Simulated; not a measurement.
**Is this Zn₄SeS₃ stable against decomposition?**

Computed with an electronic-structure code, DFT PBE, scalar-relativistic, plane waves, PAW. All cells share a 420 eV cutoff and Γ-centred k meshes spaced at most about 0.3 Å⁻¹ (2π included). No spin polarisation.

Energies over the elements count from the elements' standard structures at the same level, with no fitted energy shifts.

These are static total energies at zero pressure. The reference forms of S and Se are held partly by dispersion forces, which this level lacks.

The competitors are the elements and 6 reference phases of this chemical system (from databases or known types: Zn2SeS, ZnS, ZnS2, ZnS3, ZnSe, ZnSe2), relaxed at the same level; other known phases may be missing.

The candidate was reached from: Se and S ordered on zinc blende sites.

```cif
data_structure
_symmetry_space_group_name_H-M 'P-43m'
_symmetry_Int_Tables_number 215
_cell_length_a 5.5156
_cell_length_b 5.5156
_cell_length_c 5.5156
_cell_angle_alpha 90.000
_cell_angle_beta 90.000
_cell_angle_gamma 90.000
_cell_volume 167.79
loop_
_atom_site_label
_atom_site_type_symbol
_atom_site_symmetry_multiplicity
_atom_site_Wyckoff_symbol
_atom_site_fract_x
_atom_site_fract_y
_atom_site_fract_z
_atom_site_occupancy
Zn1 Zn 4 e 0.74361 0.74361 0.74361 1
Se1 Se 1 a 0.00000 0.00000 0.00000 1
S1 S 3 c 0.50000 0.50000 0.00000 1
```

Question: Where does it stand against these competitors?

Answer: Not stable. Its formation energy is -0.787 eV/atom. The lowest competing mixture at this composition is this:

| phase | space group | source | share of atoms | ΔE_f (eV/atom) |
| --- | --- | --- | --- | --- |
| ZnS | F-43m (No. 216) | COD | 0.7500 | -0.822 |
| ZnSe | F-43m (No. 216) | Materials Project | 0.2500 | -0.713 |

The mixture lies at -0.795 eV/atom, and the candidate lies 8 meV/atom above it. The candidate matches no cell in the subsets of the Crystallography Open Database and the Materials Project at hand. Such a margin is small enough for a metastable phase. Checks: no imaginary mode at Γ (other wave vectors untested).
